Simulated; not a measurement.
Method: DFT PBE, scalar-relativistic, plane waves, PAW. All cells share a 420 eV cutoff and Γ-centred k meshes spaced at most about 0.3 Å⁻¹ (about 0.25 or finer for metals, 2π included). No spin polarisation.

Each guess is relaxed in cell and atoms at zero pressure, on a coarse mesh first where it starts far from rest and then on a converged one. The steps can't lower the symmetry of the start, but it can rise. Energies are static (0 K, no zero-point motion).

Two unrelaxed guesses for BiSb2O2:

A.

```
Sb Bi O
1.0
    -2.10535    2.10535    5.89609
     2.10535   -2.10535    5.89609
     2.10535    2.10535   -5.89609
Sb Bi O
2 1 2
Direct
  0.61298 0.61298 0.00000
  0.38702 0.38702 0.00000
  0.00000 0.00000 0.00000
  0.75000 0.25000 0.50000
  0.25000 0.75000 0.50000
```

B.

```
Sb Bi O
1.0
     4.74825    0.00000    0.00000
    -2.37413    4.11211    0.00000
     0.00000    0.00000    6.05650
Sb Bi O
2 1 2
Direct
  0.33333 0.66667 0.00000
  0.66667 0.33333 0.00000
  0.00000 0.00000 0.00000
  0.00000 0.00000 0.26180
  0.00000 0.00000 0.73820
```

Question: Do they relax into the same structure? If not, which is lower?

Answer: No. A ends lower, by 1.00 eV/atom. A: I4/mmm at 20.9 Å³/atom → I4/mmm at 20.4 Å³/atom; B: P6/mmm at 23.7 Å³/atom → P6/mmm at 32.1 Å³/atom. The shortest distance is 2.28 Å (Sb–O) in the end of A and 1.33 Å (O–O) in the end of B. The end of B holds O–O pairs (shortest 1.33 Å, as in superoxide); in the end of A the shortest O–O distance is 2.69 Å. End of A. Conventional cell: a = 3.806 Å, c = 14.057 Å. Around Sb lie 4 O at 2.28 Å and 4 Bi at 3.51 Å; around Bi lie 8 Sb at 3.51 Å, 4 Bi at 3.81 Å and 8 O at 4.00 Å; around O lie 4 Sb at 2.28 Å, 4 O at 2.69 Å, 4 O at 3.81 Å and 4 Bi at 4.00 Å. End of B. Conventional cell: a = 5.620 Å, c = 5.859 Å. Around Sb lie 3 Sb at 3.24 Å, 3 Bi at 3.24 Å and 6 O at 3.96 Å; around Bi lie 2 O at 2.26 Å and 6 Sb at 3.24 Å; O is surrounded by 1 O at 1.33 Å, 1 Bi at 2.26 Å, 1 Bi at 3.59 Å and 6 Sb at 3.96 Å.

Ends held by symmetry can be saddle points. These runs have no spin–orbit coupling, which can matter for Bi and Sb. In I4/mmm, P6/mmm an odd number of electrons in the primitive cell allows no gap without spin; a larger cell or a magnetic state could open one.
